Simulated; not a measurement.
These are results of DFT PBE, scalar-relativistic, plane waves, PAW, not measurements. Each cell gets a short relaxation within its symmetry: 420 eV, a coarse mesh through Γ, smearing of 0.15 eV, at most 16 steps to 0.08 eV/Å and 0.8 GPa. No spin polarisation. Energies are free energies per atom, good to about 0.1 eV/atom between metallic cells, end volumes are rough, and groups of ends are read at 0.1 Å.

Two unrelaxed guesses for BiN:

A.

```
Bi N
1.0
     2.46285   -2.66396    0.00000
     2.46285    2.66396    0.00000
     0.00000    0.00000    6.37794
Bi N
2 2
Direct
  0.00000 0.50000 0.00000
  0.50000 0.00000 0.50000
  0.50000 0.50000 0.25000
  0.50000 0.50000 0.75000
```

B.

```
Bi N
1.0
    -2.04946    2.04946    4.99748
     2.04946   -2.04946    4.99748
     2.04946    2.04946   -4.99748
Bi N
2 2
Direct
  0.88335 0.88335 0.00000
  0.11665 0.11665 0.00000
  0.66159 0.66159 0.00000
  0.33841 0.33841 0.00000
```

**Question.** Does the order of the two change on relaxation?

**Answer.** As given, A is lower by 1.33 eV/atom. Relaxed, B is lower by 0.30 eV/atom, so the order turns round. A goes from Cccm at 20.9 Å³/atom to Cccm at 19.6 Å³/atom and gains 0.03 eV/atom. B goes from I4/mmm at 21.0 Å³/atom to I4/mmm at 21.6 Å³/atom and gains 1.66 eV/atom. The closest pair in A goes from Bi–N at 2.42 Å to Bi–N at 2.37 Å. The closest pair in B goes from Bi–N at 2.22 Å to Bi–N at 2.19 Å. At the end: counting N atoms around Bi (those within 1.25 times the shortest such distance or 1.15 times the sum of covalent radii; a plus sign parts nearer from farther groups), A has Bi 4 and B has Bi 1+4.

Weakly bound directions are ill-defined at this level, which has no dispersion term (I4/mmm), and this can change margins and order among such cells. Spin–orbit coupling, which can matter for Bi, is left out.

Run times: of two of the runs behind this (PBE cell relaxation; inputs of 4 atoms), the shorter needed 7.7 s of wall time and the longer 44 s, on one thread of Arm Neoverse V1. Launch command: `dft run input.yaml --threads 1 --pin off --max-ram 2560MiB --backend cpu --events-out ev --progress --plain --runs-dir out`. The hosts were shared with other jobs. The program was a development build.
